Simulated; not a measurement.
# Dielectric response of In2O3 (0001) films

Wanted: ε of corundum In2O3 (0001) by finite fields on slabs, and the band edges against the vacuum where run.

Main program and level: unnamed code; plane-wave DFT, PBE, built-in PAW, in the first sound run; inputs show where later runs differ.

Report form: the programs' logs are mostly left out.

## Step 1: The structure

The cell holds 15 atoms: 6 In and 9 O. Its edges and angles: a = 5.490 Å, b = 5.490 Å, c = 24.568 Å, α = 90.0°, β = 90.0°, γ = 120.0°. It derives from In2O3 (corundum In2O3). Vacuum lies along c.

## Step 2: Relaxing the film, 15 atoms, units 3

The structure is relaxed first, because levels and dipoles at a surface follow the positions of the outer atoms.

input.yaml reads:

```yaml
crystal:
  lattice:
    - [5.49, 0.0, 0.0]
    - [-2.745, 4.75447947, 0.0]
    - [0.0, 0.0, 24.5681933333]
  atoms:
    - { symbol: In, position: [0.66666667, 0.33333333, 0.3663273029] }
    - { symbol: O, position: [0.298, 0.0, 0.401566497] }
    - { symbol: O, position: [0.0, 0.298, 0.401566497] }
    - { symbol: O, position: [0.702, 0.702, 0.401566497] }
    - { symbol: In, position: [0.33333333, 0.66666667, 0.436805691] }
    - { symbol: In, position: [0.0, 0.0, 0.4647608059] }
    - { symbol: O, position: [0.03533333, 0.66666667, 0.5] }
    - { symbol: O, position: [0.33333333, 0.36866667, 0.5] }
    - { symbol: O, position: [0.63133333, 0.96466667, 0.5] }
    - { symbol: In, position: [0.66666667, 0.33333333, 0.5352391941] }
    - { symbol: In, position: [0.33333333, 0.66666667, 0.563194309] }
    - { symbol: O, position: [0.96466667, 0.33333333, 0.598433503] }
    - { symbol: O, position: [0.66666667, 0.63133333, 0.598433503] }
    - { symbol: O, position: [0.36866667, 0.03533333, 0.598433503] }
    - { symbol: In, position: [0.0, 0.0, 0.6336726971] }
kpoints:
  mp_grid: { grid: [6, 6, 1] }
hamiltonian:
  xc: pbe
scf:
  occupations: { method: fermi_dirac, width: 0.03 }
  convergence: { dr2_threshold: 1.0e-09 }
efield:
  axis: 3
  dipole_correction: true
  ramp_position: 0.97
  ramp_width: 0.06
relax:
  f_tol: 0.003
  max_steps: 100
output:
  write_potential: true
  write_density: true
  volumetric_format: npy
```

Launch:

```console
$ dft run input.yaml --threads 8 --pin off --max-ram 32768MiB --backend cpu --events-out ev --progress --plain --runs-dir out
```

Run time: 41 s. Hardware: 8 threads of Arm Neoverse V2, shared host; peak memory 2.1 GiB.

Relaxation path:

| step | energy less that of the first step (eV) | largest force component (eV/Å) |
| --- | --- | --- |
| 1 | 0.0000 | 2.9883 |
| 2 | -1.3014 | 1.6532 |
| 3 | -1.9397 | 0.7117 |
| 4 | -2.1704 | 0.2184 |
| 5 | -2.1947 | 0.1205 |
| 6 | -2.1962 | 0.0097 |
| 7 | -2.1962 | 0.0006 |

The run keeps the 3 symmetry operations that it works with, so distortions that break them were not tested.

The atoms that moved most (Å):

| atom | dx | dy | dz | length |
| --- | --- | --- | --- | --- |
| In1 | 0.000 | 0.000 | 0.668 | 0.668 |
| In15 | 0.000 | 0.000 | -0.668 | 0.668 |
| In10 | 0.000 | 0.000 | 0.264 | 0.264 |
| In6 | 0.000 | 0.000 | -0.264 | 0.264 |
| O3 | 0.070 | 0.080 | -0.115 | 0.156 |
| O2 | 0.034 | -0.101 | -0.115 | 0.156 |
| O4 | -0.104 | 0.021 | -0.115 | 0.156 |
| O13 | -0.104 | -0.021 | 0.115 | 0.156 |

Numbers from this step:

```
gap on the k-mesh             : 1.452 eV
dipole along the normal       : 4.19e-6 e·Å
ionisation energy, upper face : 6.253 eV
electron affinity, upper face : 4.801 eV
```

Running mean over 2.418 Å of the planar mean; the ramp of the sawtooth is left out. Table of electron's electrostatic potential energy less the Fermi level by z:

| z (Å) | electron's electrostatic potential energy less the Fermi level (eV) |
| --- | --- |
| 3.5 | 5.51 |
| 4.0 | 5.51 |
| 4.5 | 5.51 |
| 5.0 | 5.51 |
| 5.5 | 5.51 |
| 6.0 | 5.51 |
| 6.5 | 5.51 |
| 7.0 | 5.48 |
| 7.5 | 5.35 |
| 8.0 | 4.64 |
| 8.5 | 2.36 |
| 9.0 | -0.588 |
| 9.5 | -3.05 |
| 10.0 | -5.33 |
| 10.5 | -6.34 |
| 11.0 | -5.65 |
| 11.5 | -4.67 |
| 12.0 | -3.96 |
| 12.5 | -3.91 |
| 13.0 | -4.56 |
| 13.5 | -5.51 |
| 14.0 | -6.30 |
| 14.5 | -5.58 |
| 15.0 | -3.38 |
| 15.5 | -0.945 |
| 16.0 | 1.96 |
| 16.5 | 4.44 |
| 17.0 | 5.30 |
| 17.5 | 5.47 |
| 18.0 | 5.50 |
| 18.5 | 5.51 |
| 19.0 | 5.51 |
| 19.5 | 5.51 |
| 20.0 | 5.51 |
| 20.5 | 5.51 |
| 21.0 | 5.51 |
| 21.5 | 5.51 |

The relaxation took 7 steps and lowered the energy by 2.2 eV; the largest force on the free atoms ends at 5.9e-4 eV/Å.

The gap is 1.45 eV, with the valence edge 6.25 eV and the conduction edge 4.80 eV under the upper vacuum level.

## Step 3: Single point on the relaxed film, 15 atoms, units 3

The film was relaxed beforehand; a single point on the relaxed positions gives its levels and potential.

input.yaml reads:

```yaml
crystal:
  lattice:
    - [5.4900000019, 0.0, 0.0]
    - [-2.7450000009, 4.7544794684, 0.0]
    - [0.0, 0.0, 24.5681933333]
  atoms:
    - { symbol: In, position: [0.6666666667, 0.3333333333, 0.393517443] }
    - { symbol: O, position: [0.2936336077, -0.021205683, 0.3969048617] }
    - { symbol: O, position: [0.021205683, 0.3148392907, 0.3969048617] }
    - { symbol: O, position: [0.6851607093, 0.7063663923, 0.3969048617] }
    - { symbol: In, position: [0.3333333333, 0.6666666667, 0.4385843356] }
    - { symbol: In, position: [0.0, 0.0, 0.4540097187] }
    - { symbol: O, position: [0.0204650525, 0.6666665313, 0.4999999697] }
    - { symbol: O, position: [0.3333334687, 0.3537985213, 0.4999999697] }
    - { symbol: O, position: [0.6462014787, 0.9795349475, 0.4999999697] }
    - { symbol: In, position: [0.6666666667, 0.3333333333, 0.545990315] }
    - { symbol: In, position: [0.3333333333, 0.6666666667, 0.5614156827] }
    - { symbol: O, position: [0.9815059722, 0.3545389672, 0.6030951086] }
    - { symbol: O, position: [0.6454610328, 0.6269670049, 0.6030951086] }
    - { symbol: O, position: [0.3730329951, 0.0184940278, 0.6030951086] }
    - { symbol: In, position: [0.0, 0.0, 0.6064826852] }
kpoints:
  mp_grid: { grid: [6, 6, 1] }
hamiltonian:
  xc: pbe
scf:
  occupations: { method: fermi_dirac, width: 0.03 }
  convergence: { dr2_threshold: 1.0e-09 }
efield:
  axis: 3
  dipole_correction: true
  ramp_position: 0.97
  ramp_width: 0.06
output:
  eigenvalues: true
  write_potential: true
  write_density: true
  volumetric_format: npy
```

Elapsed: 11 s, on 8 threads; peak memory 1.9 GiB; 74 s of CPU time.

This step gave:

| Item | Value |
| --- | --- |
| dipole along the normal | -7.45e-6 e·Å |

Running mean over 2.418 Å of the planar mean; the ramp of the sawtooth is left out. Electron's electrostatic potential energy less the Fermi level against z:

| z (Å) | electron's electrostatic potential energy less the Fermi level (eV) |
| --- | --- |
| 4 | 5.51 |
| 5 | 5.51 |
| 6 | 5.51 |
| 7 | 5.48 |
| 8 | 4.64 |
| 9 | -0.588 |
| 10 | -5.33 |
| 11 | -5.65 |
| 12 | -3.96 |
| 13 | -4.56 |
| 14 | -6.30 |
| 15 | -3.38 |
| 16 | 1.96 |
| 17 | 5.30 |
| 18 | 5.50 |
| 19 | 5.51 |
| 20 | 5.51 |
| 21 | 5.51 |

The gap is 1.45 eV, with the valence edge 6.25 eV and the conduction edge 4.80 eV under the upper vacuum level.

## Step 4: Atoms held, 15 atoms, units 3, field 0.05 V/Å

A sawtooth potential applies the field, turning back in the middle of the vacuum. With the dipole correction the typed value is the field outside the slab. The induced dipole is small, so the SCF threshold is tight.

input.yaml: that of step 3 with these lines changed.

```diff
@@ -27,3 +27,3 @@
   occupations: { method: fermi_dirac, width: 0.03 }
-  convergence: { dr2_threshold: 1.0e-09 }
+  convergence: { dr2_threshold: 1.0e-10 }
 efield:
@@ -33,4 +33,4 @@
   ramp_width: 0.06
+  amplitude: 0.05
 output:
-  eigenvalues: true
   write_potential: true
```

Wall time 13 s (8 threads); peak memory 1.9 GiB.

This step gave:

```
gap on the k-mesh       : 1.449 eV
dipole along the normal : 0.04391 e·Å
```

The dipole is 0.0439 e·Å, and the gap on the mesh 1.449 eV.

## Step 5: Single point, 15 atoms, units 3, field -0.05 V/Å

input.yaml: that of step 4 with these lines changed.

```diff
@@ -33,3 +33,3 @@
   ramp_width: 0.06
-  amplitude: 0.05
+  amplitude: -0.05
 output:
```

The job ended after 13 s (8 threads; peak memory 1.9 GiB).

The dipole is -0.0439 e·Å, and the gap on the mesh 1.449 eV.

## Step 6: Response with the atoms held, 15 atoms, units 3

This step: plane-wave DFT, PBE, built-in PAW; response to a field along the normal, atoms held.

The two fields give this film's response with the atoms held: the electronic part.

This step gave:

```yaml
equivalent_conductor_thickness_p_eps_0ae: 6.088 Å
distance_between_the_outer_atoms: 5.232 Å
thickness: 7.255 Å
```

Local field over the applied field, running mean. From the potentials at -0.05 and 0.05 V/Å; running mean over 2.418 Å, taken twice. The local field over applied field by z:

| z (Å) | local field over applied field |
| --- | --- |
| 5.0 | 0.999 |
| 5.5 | 0.997 |
| 6.0 | 0.990 |
| 6.5 | 0.972 |
| 7.0 | 0.930 |
| 7.5 | 0.856 |
| 8.0 | 0.749 |
| 8.5 | 0.617 |
| 9.0 | 0.477 |
| 9.5 | 0.356 |
| 10.0 | 0.266 |
| 10.5 | 0.212 |
| 11.0 | 0.187 |
| 11.5 | 0.181 |
| 12.0 | 0.180 |
| 12.5 | 0.180 |
| 13.0 | 0.180 |
| 13.5 | 0.186 |
| 14.0 | 0.207 |
| 14.5 | 0.257 |
| 15.0 | 0.342 |
| 15.5 | 0.459 |
| 16.0 | 0.597 |
| 16.5 | 0.732 |
| 17.0 | 0.843 |
| 17.5 | 0.922 |
| 18.0 | 0.968 |
| 18.5 | 0.988 |
| 19.0 | 0.996 |
| 19.5 | 0.999 |

The induced electron density oscillates, so the rows of the table below give means over windows of 0.5 Å about each position, cut where the curve ends. Its maxima inside the range that stand out by 2 % of the span (Å: e/Å³ per V/Å): 8.87: 0.00382, 9.96: 0.00114, 11.60: 0.00114, 12.42: 5.9e-4, 14.06: 0.00128, 15.01: -8.0e-5. Its minima: 9.55: 9.0e-5, 10.51: -0.00128, 12.15: -6.0e-4, 12.97: -0.00114, 14.60: -0.00114, 15.70: -0.00382.

Electrons, planar mean, per unit field. Induced electron density against z; means over each step:

| z (Å) | induced electron density (e/Å³ per V/Å) |
| --- | --- |
| 5.0 | 1.4e-6 |
| 5.5 | 4.7e-6 |
| 6.0 | 1.6e-5 |
| 6.5 | 5.5e-5 |
| 7.0 | 1.7e-4 |
| 7.5 | 5.0e-4 |
| 8.0 | 0.00133 |
| 8.5 | 0.00284 |
| 9.0 | 0.00344 |
| 9.5 | 8.5e-4 |
| 10.0 | 5.5e-4 |
| 10.5 | -0.00107 |
| 11.0 | -2.5e-4 |
| 11.5 | 9.0e-4 |
| 12.0 | -5.9e-5 |
| 12.5 | 1.4e-4 |
| 13.0 | -9.2e-4 |
| 13.5 | 6.2e-5 |
| 14.0 | 0.00108 |
| 14.5 | -3.8e-4 |
| 15.0 | -6.2e-4 |
| 15.5 | -0.00322 |
| 16.0 | -0.00308 |
| 16.5 | -0.00149 |
| 17.0 | -5.8e-4 |
| 17.5 | -2.0e-4 |
| 18.0 | -6.4e-5 |
| 18.5 | -1.9e-5 |
| 19.0 | -5.7e-6 |
| 19.5 | -1.6e-6 |

By hand: between -0.05 and 0.05 V/Å the dipole changes by 0.08781 e·Å, a slope of 0.8781 e·Å²/V. A perfect conductor of thickness t has p = ε₀AEt, so t = 180.95 × 0.8781 / 26.102 = 6.09 Å (e/ε₀ = 180.95 V·Å, A in Å²).

The induced dipole is that of a conductor 6.09 Å thick.

## Step 7: Field on, atoms free, 15 atoms, field 0.05 V/Å

This step: plane-wave DFT, PBE, built-in PAW.

Now the atoms may follow the field. A weak field makes forces of meV/Å to tens of meV/Å, so the force tolerance is set well below the usual one.

input.yaml: that of step 5 with these lines changed.

```diff
@@ -33,3 +33,6 @@
   ramp_width: 0.06
-  amplitude: -0.05
+  amplitude: 0.05
+relax:
+  f_tol: 0.0006
+  max_steps: 70
 output:
```

It took 48 s on 8 threads; peak memory 2 GiB; 5.7 min of CPU time.

Relaxation path:

| step | energy less that of the first step (eV) | largest force component (eV/Å) |
| --- | --- | --- |
| 1 | 0.0000 | 0.0313 |
| 2 | -0.0004 | 0.0099 |
| 3 | -0.0004 | 0.0115 |
| 4 | -0.0005 | 0.0091 |
| 5 | -0.0005 | 0.0039 |
| 6 | -0.0005 | 0.0019 |
| 7 | -0.0005 | 0.0007 |
| 8 | -0.0005 | 0.0001 |

The run keeps the 3 symmetry operations that it works with, so distortions that break them were not tested.

The atoms that moved most (Å):

| atom | dx | dy | dz | length |
| --- | --- | --- | --- | --- |
| In1 | 0.000 | 0.000 | 0.013 | 0.013 |
| In15 | 0.000 | 0.000 | 0.013 | 0.013 |

The relaxed structure:

```xyz
15
Lattice="5.4900 0.0000 0.0000 -2.7450 4.7545 0.0000 0.0000 0.0000 24.5682" Properties=species:S:1:pos:R:3
In    2.7450    1.5848    9.6809
O     1.6689   -0.1007    9.7499
O    -0.7473    1.4957    9.7499
O     1.8234    3.3595    9.7499
In    0.0000    3.1697   10.7714
In    0.0000    0.0000   11.1553
O    -1.7177    3.1665   12.2804
O     0.8615    1.6837   12.2804
O     0.8561    4.6588   12.2804
In    2.7450    1.5848   13.4149
In    0.0000    3.1697   13.7892
O     4.4165    1.6857   14.8153
O     1.8219    2.9820   14.8153
O     1.9966    0.0868   14.8153
In    0.0000    0.0000   14.9128
```

Numbers from this step:

- gap on the k-mesh: 1.452 eV
- dipole along the normal: 0.06256 e·Å

The relaxation took 8 steps and lowered the energy by 4.7e-4 eV; the largest force on the free atoms ends at 7.9e-5 eV/Å.

The dipole is 0.0626 e·Å, and the gap on the mesh 1.452 eV.

## Step 8: Field on, atoms free, 15 atoms, field -0.05 V/Å

The opposite sign, again from the field-free geometry; the difference of the two cancels what relaxes without a field.

input.yaml: that of step 7 with these lines changed.

```diff
@@ -33,3 +33,3 @@
   ramp_width: 0.06
-  amplitude: 0.05
+  amplitude: -0.05
 relax:
```

Wall time 46 s (8 threads); peak memory 2.1 GiB.

The steps of the relaxation:

(Unchanged from step 7.)

Forces are held to the 3 operations that the run works with; a distortion that breaks them can't arise in this run.

The atoms that moved most (Å):

| atom | dx | dy | dz | length |
| --- | --- | --- | --- | --- |
| In15 | 0.000 | 0.000 | -0.013 | 0.013 |
| In1 | 0.000 | 0.000 | -0.013 | 0.013 |

The relaxed structure:

```cif
data_structure
_symmetry_space_group_name_H-M 'P 1'
_symmetry_Int_Tables_number 1
_cell_length_a 5.4900
_cell_length_b 5.4900
_cell_length_c 24.5682
_cell_angle_alpha 90.000
_cell_angle_beta 90.000
_cell_angle_gamma 120.000
_cell_volume 641.28
loop_
_atom_site_label
_atom_site_type_symbol
_atom_site_fract_x
_atom_site_fract_y
_atom_site_fract_z
_atom_site_occupancy
In1 In 0.66667 0.33333 0.39300 1
O2 O 0.29386 0.97878 0.39697 1
O3 O 0.02122 0.31508 0.39697 1
O4 O 0.68492 0.70614 0.39697 1
In5 In 0.33333 0.66667 0.43874 1
In6 In 0.00000 0.00000 0.45397 1
O7 O 0.02079 0.66732 0.50015 1
O8 O 0.33268 0.35347 0.50015 1
O9 O 0.64653 0.97921 0.50015 1
In10 In 0.66667 0.33333 0.54595 1
In11 In 0.33333 0.66667 0.56157 1
O12 O 0.98125 0.35450 0.60315 1
O13 O 0.64550 0.62674 0.60315 1
O14 O 0.37326 0.01875 0.60315 1
In15 In 0.00000 0.00000 0.60596 1
```

The relaxation took 8 steps and lowered the energy by 4.7e-4 eV; the largest force on the free atoms ends at 7.9e-5 eV/Å.

The dipole is -0.0626 e·Å, and the gap on the mesh 1.452 eV.

## Step 9: Response with the atoms relaxed, 15 atoms, units 3

This step: plane-wave DFT, PBE, built-in PAW; response to a field along the normal, atoms relaxed.

The two relaxed runs give the static response.

Numbers from this step:

```
equivalent conductor thickness p/(ε₀AE) : 8.674 Å
```

Local field over the applied field, running mean. From the potentials at -0.05 and 0.05 V/Å; running mean over 2.418 Å, taken twice. Table of local field over applied field by z:

| z (Å) | local field over applied field |
| --- | --- |
| 5.0 | 1.000 |
| 5.5 | 1.000 |
| 6.0 | 1.00 |
| 6.5 | 1.03 |
| 7.0 | 1.02 |
| 7.5 | 0.848 |
| 8.0 | 0.550 |
| 8.5 | 0.228 |
| 9.0 | -0.119 |
| 9.5 | -0.387 |
| 10.0 | -0.389 |
| 10.5 | -0.113 |
| 11.0 | 0.0513 |
| 11.5 | 0.189 |
| 12.0 | 0.449 |
| 12.5 | 0.475 |
| 13.0 | 0.217 |
| 13.5 | 0.0657 |
| 14.0 | -0.0783 |
| 14.5 | -0.362 |
| 15.0 | -0.407 |
| 15.5 | -0.165 |
| 16.0 | 0.185 |
| 16.5 | 0.504 |
| 17.0 | 0.813 |
| 17.5 | 1.00 |
| 18.0 | 1.04 |
| 18.5 | 1.00 |
| 19.0 | 1.00 |
| 19.5 | 1.000 |

The induced dipole is that of a conductor 8.67 Å thick.

## Step 10: Relaxation, 20 atoms, units 4

This step: plane-wave DFT, PBE, built-in PAW.

System of this step: In2O3 (0001), 4 units. The cell holds 20 atoms: 8 In and 12 O. Cell: a = 5.490 Å, b = 5.490 Å, c = 26.987 Å, α = 90.0°, β = 90.0°, γ = 120.0°. It derives from In2O3 (corundum In2O3). Vacuum lies along c.

The next thickness, treated alike, so that differences show the interior and the faces cancel.

input.yaml reads:

```yaml
crystal:
  lattice:
    - [5.49, 0.0, 0.0]
    - [-2.745, 4.75447947, 0.0]
    - [0.0, 0.0, 26.9865266667]
  atoms:
    - { symbol: In, position: [0.66666667, 0.33333333, 0.3334997538] }
    - { symbol: O, position: [0.298, 0.0, 0.3655810714] }
    - { symbol: O, position: [0.0, 0.298, 0.3655810714] }
    - { symbol: O, position: [0.702, 0.702, 0.3655810714] }
    - { symbol: In, position: [0.33333333, 0.66666667, 0.3976623891] }
    - { symbol: In, position: [0.0, 0.0, 0.4231123729] }
    - { symbol: O, position: [0.03533333, 0.66666667, 0.4551936905] }
    - { symbol: O, position: [0.33333333, 0.36866667, 0.4551936905] }
    - { symbol: O, position: [0.63133333, 0.96466667, 0.4551936905] }
    - { symbol: In, position: [0.66666667, 0.33333333, 0.4872750081] }
    - { symbol: In, position: [0.33333333, 0.66666667, 0.5127249919] }
    - { symbol: O, position: [0.96466667, 0.33333333, 0.5448063095] }
    - { symbol: O, position: [0.66666667, 0.63133333, 0.5448063095] }
    - { symbol: O, position: [0.36866667, 0.03533333, 0.5448063095] }
    - { symbol: In, position: [0.0, 0.0, 0.5768876271] }
    - { symbol: In, position: [0.66666667, 0.33333333, 0.6023376109] }
    - { symbol: O, position: [0.702, 0.0, 0.6344189286] }
    - { symbol: O, position: [0.0, 0.702, 0.6344189286] }
    - { symbol: O, position: [0.298, 0.298, 0.6344189286] }
    - { symbol: In, position: [0.33333333, 0.66666667, 0.6665002462] }
kpoints:
  mp_grid: { grid: [6, 6, 1] }
hamiltonian:
  xc: pbe
scf:
  occupations: { method: fermi_dirac, width: 0.03 }
  convergence: { dr2_threshold: 1.0e-09 }
efield:
  axis: 3
  dipole_correction: true
  ramp_position: 0.97
  ramp_width: 0.06
relax:
  f_tol: 0.003
  max_steps: 100
output:
  write_potential: true
  write_density: true
  volumetric_format: npy
```

It took 74 s on 8 threads; peak memory 2.8 GiB; 9 min of CPU time.

The steps of the relaxation:

| step | energy less that of the first step (eV) | largest force component (eV/Å) |
| --- | --- | --- |
| 1 | 0.0000 | 3.0001 |
| 2 | -1.3536 | 1.5189 |
| 3 | -1.9336 | 0.5222 |
| 4 | -2.0764 | 0.1380 |
| 5 | -2.0895 | 0.1273 |
| 6 | -2.0909 | 0.0859 |
| 7 | -2.0920 | 0.0060 |
| 8 | -2.0920 | 0.0020 |

The run keeps the 3 symmetry operations that it works with, so distortions that break them were not tested.

The atoms that moved most (Å):

| atom | dx | dy | dz | length |
| --- | --- | --- | --- | --- |
| In1 | 0.000 | 0.000 | 0.569 | 0.569 |
| In20 | 0.000 | 0.000 | -0.569 | 0.569 |
| In15 | 0.000 | 0.000 | 0.262 | 0.262 |
| In6 | 0.000 | 0.000 | -0.262 | 0.262 |
| O3 | 0.067 | 0.058 | -0.164 | 0.186 |
| O4 | -0.084 | 0.029 | -0.164 | 0.186 |
| O2 | 0.017 | -0.087 | -0.164 | 0.186 |
| O19 | 0.084 | -0.029 | 0.164 | 0.186 |

The relaxation took 8 steps and lowered the energy by 2.1 eV; the largest force on the free atoms ends at 0.0020 eV/Å.

The gap is 1.31 eV, with the valence edge 6.13 eV and the conduction edge 4.83 eV under the upper vacuum level.

(Part 1 of 3 ends here.)

[Logs are printed without paths, hosts, clocks, repeated set-up lines and the standing remarks that a program may print on its own settings, such as how far it seeks lower states.]

[Hosts, paths, dates, database ids (printed as entryN), source tags and the programs' standing remarks are cut or masked in the printed files.]

[Maps of the electrostatic potential energy from the program leave out the sawtooth potential of an applied field or a dipole correction, so their vacuum need not be flat; planar profiles and work functions include it.]
